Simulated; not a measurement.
All numbers below come from DFT PBE, scalar-relativistic, plane waves, PAW. Settings: cutoff 420 eV, Γ-centred meshes spaced at most about 0.3 Å⁻¹, and about 0.25 Å⁻¹ or finer for metals (2π included), Gaussian smearing. No spin polarisation.

Temperature and zero-point effects are left out.

Question: Which of these relaxed structures of ZrTi₂B₃ is the lowest in energy?
1.

```
Zr Ti B
1.0
     5.06803   -4.41642    0.00000
     5.06803    4.41642    0.00000
     0.00000    0.00000    3.12538
Zr Ti B
2 4 6
Direct
  0.85151 0.14849 0.75000
  0.14849 0.85151 0.25000
  0.52727 0.80526 0.75000
  0.80526 0.52727 0.25000
  0.47273 0.19474 0.25000
  0.19474 0.47273 0.75000
  0.76973 0.88061 0.25000
  0.88061 0.76973 0.75000
  0.44540 0.55460 0.25000
  0.55460 0.44540 0.75000
  0.23027 0.11939 0.75000
  0.11939 0.23027 0.25000
```

2.

```
Zr Ti B
1.0
     4.78687    0.00000    0.00000
    -2.39344    4.14555    0.00000
     0.00000    0.00000    3.88569
Zr Ti B
1 2 3
Direct
  0.00000 0.00000 0.00000
  0.66667 0.33333 0.50000
  0.33333 0.66667 0.00000
  0.20569 0.79431 0.50000
  0.20569 0.41137 0.50000
  0.58863 0.79431 0.50000
```

3.

```
Zr Ti B
1.0
     4.94101    0.00000    0.00000
    -2.47051    4.27904    0.00000
     0.00000    0.00000    3.54533
Zr Ti B
1 2 3
Direct
  0.00000 0.00000 0.50000
  0.66667 0.33333 0.00000
  0.33333 0.66667 0.00000
  0.50000 0.50000 0.50000
  0.50000 0.00000 0.50000
  0.00000 0.50000 0.50000
```

Answer: 1. The next of these, cell 3, lies 0.38 eV/atom higher. Forms: cell 1 Cmcm; cell 3 P6/mmm; cell 2 P-6m2. Counting B atoms around Ti and Zr (those within 1.25 times the shortest such distance or 1.15 times the sum of covalent radii, 1.27 where that leaves under three; a plus sign parts nearer from farther groups): cell 1 has Zr 7, Ti 6+1; cell 3 has Zr 6, Ti 6; cell 2 has Zr 6, Ti 6. Cell 1 holds B–B chains (shortest 1.84 Å); cell 2 holds B–B units of three or more atoms (shortest 1.83 Å) (bonds between like non-metal atoms; other contacts aren't counted). All come from invented guesses. The lowest form computed isn't among them: it has space group Cmcm (No. 63), 11.7 Å³/atom and lies 7 meV/atom below the best shown.

Cells relaxed within their symmetry can be saddle points. Some types were kept out of the candidates beforehand, so the set may lack a known form.
